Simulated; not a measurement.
input.yaml

```yaml
crystal:
  lattice:
    - [14.0, 0.0, 0.0]
    - [0.0, 14.4, 0.0]
    - [0.0, 0.0, 14.8]
  atoms:
    - { symbol: Pt, position: [0.5, 0.5, 0.5], spin: 2.0 }
  symmetry: { detect: false, time_reversal: true }
hamiltonian:
  xc: pbesol
  pseudopotentials:
    kind: paw
    paw:
      Pt: "pseudopotentials/Pt.paw"
basis:
  ecutwfc: 420
  fft_grid_basis: typed
kpoints:
  mp_grid: { grid: [1, 1, 1], shift: [0, 0, 0] }
magnetization:
  spin_polarized: true
scf:
  occupations: { method: fermi_dirac, width: 0.01 }
```

Terminal output

```
Warning: the record states the generating functional pbe (its physics header spells it `PBE`), which answers neither for hamiltonian.xc's functional nor for the pbesol family's — results may be inconsistent (PPs are generated against a specific XC)
Engine: dft, aarch64-unknown-linux-gnu
Pseudopotentials: kind: paw
Pseudopotential: Pt, paw, valence charge 18, recommended cutoff 420 eV (normal) 
Functional definition: PBEsol
  exchange = pbesol_x
  correlation = pbesol_c
Crystal: 1 atoms, lattice volume = 2983.680 Å³
Basis set: ecut = 420 eV, 58327 PW (Γ)
Bands: 14, of which v1, the nominal top of the filled ones, is band 9 counted from 1 (8 counted from 0)
Symmetry: 1 space group operations
k-points: 1
Non-local potential: Pt, projectors of the file, l = 0: 3, l = 1: 2, l = 2: 2, l = 3: 1
PAW form: soft (Blöchl's): semilocal exchange-correlation on the pseudo side does not see the compensation charge
PAW frozen core: Pt, regenerated for the run's functional, and the local potential with it (the file was generated under x = pbe(κ = 0.804, μ = 0.2195149727645171), c = pbe(β = 0.06672455060314922))
PAW one-centre angular grid: Pt, 590 points (default); XC on 64 Gauss nodes
Initial density: superposition of atomic densities (neutral atoms: chi_scale 0, normalization atom)
Starting moments: Σ|m| = 2 μB on 1 of 1 site
Initial wavefunctions: pseudopotential atomic-orbital guess
Functional: x = pbesol(κ = 0.804, μ = 0.12345679012345678), c = pbesol(β = 0.046)
iter 1 solved again at ethr=1.06e-5 eV; its pass at ethr=3.10e-3 eV (dr2=1.92e-3 eV) is discarded
SCF iter   1: F=—  HF=-12377.362471 eV  |F-HF|=—  |Δ(HF+E_count)|=         —  Δρ=3.00e-4 (↑2.81e-4 ↓3.00e-4)  dr2=1.92e-3  dr2_m=1.94e-3  M=2.000 μB ∫|m|=2.001 μB  β_m=0.65  ethr=1.06e-5  ⟨swp⟩=3.5  Hψ=253  notcnv=0
Mixer restart at iter 1: flushing history
spin=Collinear: Resta preconditioning applied to the charge; magnetization (m = ρ↑ − ρ↓) channel mixes plain (no charge-response kernel on spin).
SCF iter   2: F=—  HF=-12377.362369 eV  |F-HF|=—  |Δ(HF+E_count)|=   1.02e-4  Δρ=1.96e-4 (↑1.96e-4 ↓6.66e-5)  dr2=5.02e-4  dr2_m=4.43e-4  M=2.000 μB ∫|m|=2.001 μB  β_m=0.57  ethr=1.06e-5  ⟨swp⟩=4.5  Hψ=65  notcnv=0
SCF iter   3: F=—  HF=-12377.362401 eV  |F-HF|=—  |Δ(HF+E_count)|=   3.21e-5  Δρ=7.96e-5 (↑5.02e-5 ↓7.96e-5)  dr2=1.16e-4  dr2_m=1.01e-4  M=2.000 μB ∫|m|=2.001 μB  β_m=0.61  ethr=2.79e-6  ⟨swp⟩=2.5  Hψ=55  notcnv=0
SCF iter   4: F=—  HF=-12377.362367 eV  |F-HF|=—  |Δ(HF+E_count)|=   3.38e-5  Δρ=1.30e-5 (↑5.42e-6 ↓1.30e-5)  dr2=1.82e-6  dr2_m=1.38e-6  M=2.000 μB ∫|m|=2.001 μB  β_m=0.76  ethr=6.44e-7  ⟨swp⟩=2.5  Hψ=51  notcnv=0
SCF iter   5: F=—  HF=-12377.455864 eV  |F-HF|=—  |Δ(HF+E_count)|=         —  Δρ=4.33e-3 (↑1.22e-6 ↓4.33e-3)  dr2=1.10e-1  dr2_m=1.28e-1  M=2.000 μB ∫|m|=2.003 μB  β_m=1.00  ethr=1.01e-8  ⟨swp⟩=2.0  Hψ=51  notcnv=0  κ⁻¹=9.9e-4(r=3)
SCF iter   6: F=—  HF=-12377.416710 eV  |F-HF|=—  |Δ(HF+E_count)|=   3.92e-2  Δρ=4.89e-4 (↑2.57e-4 ↓4.89e-4)  dr2=3.20e-3  dr2_m=2.60e-3  M=2.000 μB ∫|m|=2.005 μB  β_m=0.76  ethr=2.78e-4  ⟨swp⟩=2.5  Hψ=53  notcnv=0
SCF iter   7: F=—  HF=-12377.417811 eV  |F-HF|=—  |Δ(HF+E_count)|=   1.10e-3  Δρ=2.22e-4 (↑7.88e-5 ↓2.22e-4)  dr2=3.81e-4  dr2_m=4.98e-4  M=2.000 μB ∫|m|=2.005 μB  β_m=0.85  ethr=1.78e-5  ⟨swp⟩=2.0  Hψ=64  notcnv=0  defer=1
SCF iter   8: F=—  HF=-12377.418076 eV  |F-HF|=—  |Δ(HF+E_count)|=   2.65e-4  Δρ=6.64e-5 (↑2.22e-5 ↓6.64e-5)  dr2=8.73e-5  dr2_m=3.33e-5  M=2.000 μB ∫|m|=2.005 μB  β_m=0.83  ethr=2.12e-6  ⟨swp⟩=2.0  Hψ=52  notcnv=0  defer=1
SCF iter   9: F=—  HF=-12377.418088 eV  |F-HF|=—  |Δ(HF+E_count)|=         —  Δρ=2.09e-5 (↑4.40e-6 ↓2.09e-5)  dr2=3.16e-6  dr2_m=4.05e-6  M=2.000 μB ∫|m|=2.005 μB  β_m=0.83  ethr=4.85e-7  ⟨swp⟩=2.5  Hψ=51  notcnv=0  defer=1
Mixer restart at iter 9: flushing history
SCF iter  10: F=—  HF=-12377.418092 eV  |F-HF|=—  |Δ(HF+E_count)|=   4.84e-6  Δρ=1.67e-5 (↑2.78e-6 ↓1.67e-5)  dr2=2.12e-6  dr2_m=2.50e-6  M=2.000 μB ∫|m|=2.005 μB  β_m=0.63  ethr=1.75e-8  ⟨swp⟩=2.5  Hψ=47  notcnv=0  defer=1
SCF iter  11: F=—  HF=-12377.418097 eV  |F-HF|=—  |Δ(HF+E_count)|=   4.28e-6  Δρ=1.27e-5 (↑3.49e-6 ↓1.27e-5)  dr2=2.37e-6  dr2_m=1.37e-6  M=2.000 μB ∫|m|=2.005 μB  β_m=0.26  ethr=1.18e-8  ⟨swp⟩=2.0  Hψ=46  notcnv=0  defer=1
SCF iter  12: F=—  HF=-12377.418098 eV  |F-HF|=—  |Δ(HF+E_count)|=   1.71e-6  Δρ=1.01e-5 (↑1.57e-6 ↓1.01e-5)  dr2=7.83e-7  dr2_m=8.85e-7  M=2.000 μB ∫|m|=2.005 μB  β_m=0.55  ethr=1.18e-8  ⟨swp⟩=2.0  Hψ=43  notcnv=0  defer=1
SCF iter  13: F=—  HF=-12377.418101 eV  |F-HF|=—  |Δ(HF+E_count)|=   2.85e-6  Δρ=5.40e-6 (↑1.13e-6 ↓5.40e-6)  dr2=3.10e-7  dr2_m=2.52e-7  M=2.000 μB ∫|m|=2.005 μB  β_m=0.79  ethr=4.35e-9  ⟨swp⟩=2.5  Hψ=48  notcnv=0  defer=1
SCF iter  14: F=—  HF=-12377.418102 eV  |F-HF|=—  |Δ(HF+E_count)|=   9.83e-7  Δρ=1.63e-6 (↑7.73e-7 ↓1.63e-6)  dr2=8.97e-8  dr2_m=2.26e-8  M=2.000 μB ∫|m|=2.005 μB  β_m=0.79  ethr=1.72e-9  ⟨swp⟩=3.0  Hψ=58  notcnv=0  defer=1
SCF iter  15: F=—  HF=-12377.418102 eV  |F-HF|=—  |Δ(HF+E_count)|=   2.84e-8  Δρ=5.85e-7 (↑5.15e-7 ↓5.85e-7)  dr2=2.64e-8  dr2_m=3.88e-9  M=2.000 μB ∫|m|=2.005 μB  β_m=0.72  ethr=4.98e-10  ⟨swp⟩=2.0  Hψ=44  notcnv=0  defer=1
SCF iter  16: F=—  HF=-12377.418102 eV  |F-HF|=—  |Δ(HF+E_count)|=   3.36e-9  Δρ=3.04e-7 (↑1.13e-7 ↓3.04e-7)  dr2=1.47e-9  dr2_m=8.66e-10  M=2.000 μB ∫|m|=2.005 μB  β_m=0.70  ethr=1.47e-10  ⟨swp⟩=2.5  Hψ=47  notcnv=0  defer=1
SCF iter  17: F=-12377.418102 eV  HF=-12377.418102 eV  |F-HF|=5.66e-10  |Δ(HF+E_count)|=   1.89e-9  Δρ=5.33e-7 (↑3.02e-8 ↓5.33e-7)  dr2=3.01e-9  dr2_m=1.98e-9  M=2.000 μB ∫|m|=2.005 μB  ethr=8.17e-12  ⟨swp⟩=1.0  Hψ=84  notcnv=0
SCF 1 converged in 17 iterations: F = -12377.418102 eV  dr2 = 3.01e-9
iteration 17: the least curvature of the free energy that was read at this close is 0.002 (0.126 in the run's own bands): near zero (its residual is 0.002), and the free energy falls along no way that was tried (none was if the reading's last walks met no value under 0.05)
smearing (spin ↓): bands 7 to 8 share 1.000 electrons (bands counted from 0; each is filled to between 0.5000 and 0.5000 of a full level; at each k-point the levels lie within 2.2e-6 eV, against a smearing width of 0.0100 eV). The entropy term TS of this state is 0.0139 eV
SCF converged after 17 iterations
Magnetization: 2.0000 μB (10.0000 up, 8.0000 down)
Absolute magnetization: 2.0033 μB (∫|ρ↑−ρ↓|, with the PAW one-centre terms)
Spin contamination: 0.0007 ħ² per cell (⟨S²⟩ above its minimum at these occupations)
Per-site moments (μB) at R_I (Å): [(1.9999916769254034, 5.775)]
Free energy (F): -12377.418102 eV
Harris-Foulkes:  -12377.418102 eV  (|F-HF|=5.66e-10)
Internal energy: -12377.404239 eV  (E = F + TS)
E sigma→0 (E₀):  -12377.411171 eV
Entropy (-TS):   -0.013863 eV (-13.863 meV/atom)
Fermi energy:    -5.353019 eV
--- Per-component energies (eV) ---
  E_band       = -597.552790
  E_kinetic    = 638.155802
  E_local      = -5528.557724  (includes V_loc(G=0)·N_el)
  E_nonlocal   = 208.783068
  E_hartree    = 2336.141413
  E_xc         = -254.122542
  E_vxc        = -293.839458  (∫ρ·V_xc dr)
  E_paw        = -9318.702912  (= ΣΔE_a)
  E_vpaw       = -294.377605  (= ΣTr[D̂ρ^β])
  E_aug_tail   = 0.000192  (compensation charges beyond the density's cutoff)
  E_ewald      = -459.388518
  E_core_change = 0.286981  (= ΣΔE_core)
  E_smearing   = -0.013863  (= −TS)
  E_closure    = -0.000000  (closes the sum)
  Σ components = -12377.418102   (vs F -12377.418102, Δ=0.00e0)
--- Band table (eV) ---
  k-point 0 ↑: bands = ["-101.7291", "-56.0392", "-56.0392", "-56.0391", "-6.6102", "-6.6102", "-6.2316", "-6.2316", "-6.2316", "-5.9825", "-0.8899", "-0.8888", "-0.8874", "-0.0160"]
  k-point 0 ↓: bands = ["-101.2886", "-55.4727", "-55.4727", "-55.4727", "-5.5829", "-5.5829", "-5.5829", "-5.3530", "-5.3530", "-4.9021", "-0.2127", "-0.2093", "-0.2053", "0.0924"]
```

The run behind this took 59 s (wall time) on 2 threads (processor not recorded). The program was a development build.
